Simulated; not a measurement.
All numbers below come from an electronic-structure code, DFT PBE, scalar-relativistic, plane waves, PAW. Settings: cutoff 420 eV, Γ-centred meshes spaced at most about 0.3 Å⁻¹, and about 0.25 Å⁻¹ or finer for metals (2π included), Gaussian smearing. Spin is collinear in cells that carry moments; the others ran without spin or lost their moments.

These are static total energies at zero pressure.

Two relaxed structures of HfNbTe4:

A. (parallel moments up to 1.4 μB)

```yaml
crystal:
  lattice:
    - [4.95816, 0.00000, 0.00000]
    - [0.00000, 4.95816, 0.00000]
    - [0.00000, 0.00000, 6.99042]
  atoms:
    - { symbol: Hf, position: [0.00000, 0.00000, 0.50000] }
    - { symbol: Nb, position: [0.50000, 0.50000, 0.00000] }
    - { symbol: Te, position: [0.00000, 0.50000, 0.24486] }
    - { symbol: Te, position: [0.50000, 0.00000, 0.24486] }
    - { symbol: Te, position: [0.00000, 0.50000, 0.75514] }
    - { symbol: Te, position: [0.50000, 0.00000, 0.75514] }
```

B. (no moments)

```yaml
crystal:
  lattice:
    - [4.96488, 0.00000, 0.00000]
    - [-2.48244, 4.29971, 0.00000]
    - [0.00000, 0.00000, 10.94459]
  atoms:
    - { symbol: Hf, position: [0.00000, 0.00000, 0.00000] }
    - { symbol: Nb, position: [0.00000, 0.00000, 0.50000] }
    - { symbol: Te, position: [0.33333, 0.66667, 0.44563] }
    - { symbol: Te, position: [0.66667, 0.33333, 0.55437] }
    - { symbol: Te, position: [0.00000, 0.00000, 0.24152] }
    - { symbol: Te, position: [0.00000, 0.00000, 0.75848] }
```

Question: Which form is favoured at zero pressure, and by what margin per atom?

Answer: A is lower, by 0.62 eV/atom. A has Hf and Nb ordered on fluorite sites, space group P4/mmm (No. 123), 28.6 Å³/atom and no gap on its mesh; B has space group P-3m1 (No. 164), 38.9 Å³/atom and no gap. Counting Te atoms around Hf and Nb (those within 1.25 times the shortest such distance or 1.15 times the sum of covalent radii), A has Hf 8, Nb 8 and B has Hf 2, Nb 8. Their magnetic states differ too, which can make part of the margin. The denser one is the lower, and pressure would at first widen the difference. In A, Hf has 8 Te at 3.05 Å; Nb has 8 Te at 3.01 Å; around Te lie 2 Nb at 3.01 Å, 2 Hf at 3.05 Å and 6 Te at 3.42–3.57 Å. In B, Hf is surrounded by 2 Te at 2.64 Å; Nb has 8 Te at 2.83–2.93 Å; around Te on its first site lie 3 Nb at 2.93 Å, 3 Te at 3.10 Å and 3 Te at 3.63 Å; 1 more site not described. Both come from invented guesses. The lowest form computed isn't among them: it has Hf and Nb ordered on cadmium iodide sites, space group P-3m1 (No. 164), 30.2 Å³/atom and lies 0.36 eV/atom below the best shown.

Spin–orbit coupling, which can matter for Hf and Te, is left out. The magnetic state reached may not be the lowest. Cells relaxed within their symmetry can be saddle points. Some candidate types were left out of the draw beforehand, so a known form may be missing.
